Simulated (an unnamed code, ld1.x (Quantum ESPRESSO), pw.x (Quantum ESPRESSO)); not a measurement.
Equation-of-state test of one PAW potential (scandium)

Sc (Z = 21), PAW, made with ld1.x (Quantum ESPRESSO) 7.5 (PBE, scalar-relativistic). Core [Ne], reference 3s2 3p6 3d1 4s2 4p0. Waves: 3s (bound): rcut 1.70, rcutus 1.90 bohr; 4s (bound): rcut 1.70, rcutus 1.90 bohr; 3p (bound): rcut 1.60, rcutus 1.85 bohr; 4p (bound, empty): rcut 1.60, rcutus 1.85 bohr; 3d (bound): rcut 1.20, rcutus 1.40 bohr; 3d channel at 1.3 Ry: rcut 1.20, rcutus 1.40 bohr. Local part: all-electron potential smoothed inside 1.25 bohr (lloc = -2). Core correction: Bessel-smoothed model core inside 0.75 bohr. Augmentation charge: BG, radius 0.85 bohr.

Atomic tests: cutoffs needed: 45 Ry and 55 Ry (the cutoffs (Ry, on a coarse ladder) from which the occupation-weighted sum of valence levels, in a spherical-Bessel basis at the reference potential, stays within 10 and 1 mRy of its value at 400 Ry); ghost test: no extra level below or beside the all-electron valence levels (s, p, d, f tested) (spherical-Bessel basis up to 400 Ry, 20 bohr box); configuration tests: test run stopped at test 3 of 7 (negative rho).

Crystal test: bcc Sc in pw.x 7.5, no spin, 13³ k-points, Fermi–Dirac smearing 0.01 Ry, cutoffs 70/560 Ry. The reference is all-electron LAPW (unnamed code) with the same functional, mesh and smearing; V0 and B0 come from Birch–Murnaghan fits to the pressures at five volumes. Errors are pseudo minus all-electron; Δ is the rms difference of the E(V) curves that follow from these fits, minima aligned, over ±6 % about the mean V0. Mesh and smearing are coarse, so the numbers serve the comparison and aren't converged zero-temperature values; the lattice is a test structure that the element need not adopt.

All-electron: a0 = 3.685 Å (V0 = 25.02 Å³/atom), B0 = 52.2 GPa.

Question: How far does the potential miss the all-electron equation of state?

Answer: converged, but broken (pressure over 100 GPa off). The pressure does not cross zero within the volumes sampled, so no fit is given. The pseudo pressure rises with volume over part of the range, a mechanical instability. Atomic configuration tests: test run stopped at test 3 of 7 (negative rho). A pressure error of this size marks a broken potential; the numbers have no physical meaning.

| V (Å³/atom) | P all-electron (GPa) | P pseudo (GPa) |
| --- | --- | --- |
| 23.762 | 2.92 | -218108.03 |
| 24.388 | 1.38 | -212886.35 |
| 25.013 | 0.01 | -208476.65 |
| 25.638 | -1.23 | -200841.59 |
| 26.264 | -2.35 | -201131.44 |

Question: At the middle volume, how do free energy and pressure move when the wave cutoff is lowered (ecutrho held at 560 Ry)?

Answer:

```
cutoff (Ry)  shift of F (meV/atom)  shift of P (GPa)
         32            +19639529.1         +55183.28
         42            +11642875.3        +217923.44
         56             +9791937.9        +215043.66
```

The run at the middle volume (84 k-points, 23 iterations) took about 79 s on one core of a shared host (Neoverse-V2, 32 threads, 247 GiB, load 17).
